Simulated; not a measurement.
# Relaxing lanthanum (omega (AlB2-type))

Method: DFT, PBEsol, plane waves (420 eV) with PAW, scalar-relativistic. The PAW files were generated under PBE, with cores re-solved for the functional.

k-point mesh 6×6×9, Fermi-Dirac smearing 0.1 eV, no spin polarisation. Cell and atoms relax.

Starting structure:

```yaml
crystal:
  lattice:
    - [5.957452521, 0.0, 0.0]
    - [-2.9787262605, 5.159305225, 0.0]
    - [0.0, 0.0, 3.6519183953]
  atoms:
    - { symbol: La, position: [0.0, 0.0, 0.0] }
    - { symbol: La, position: [0.3333333333, 0.6666666667, 0.5] }
    - { symbol: La, position: [0.6666666667, 0.3333333333, 0.5] }
hamiltonian:
  xc: pbesol
  pseudopotentials:
    kind: paw
    paw:
      La: "pseudopotentials/La.paw"
basis:
  ecutwfc: 420
  fft_grid_basis: typed
kpoints:
  mp_grid: { grid: [6, 6, 9], shift: [0, 0, 0] }
magnetization:
  spin_polarized: false
scf:
  occupations: { method: fermi_dirac, width: 0.1 }
relax:
  max_steps: 60
  f_tol: 0.01
  cell: {}
```

The pressure at the start is -2.2 GPa. By how much does the volume change?

From 37.42 to 34.24 Å³ per atom, -8.5 %. The final cell has a = 5.806 Å, c = 3.518 Å (c/a = 0.606).

How much energy does the relaxation gain?

22.9 meV per atom.

The PBEsol relaxation behind this (3 atoms in its input) took 13 s of wall time on 2 threads (processor not recorded). The program was a development build.
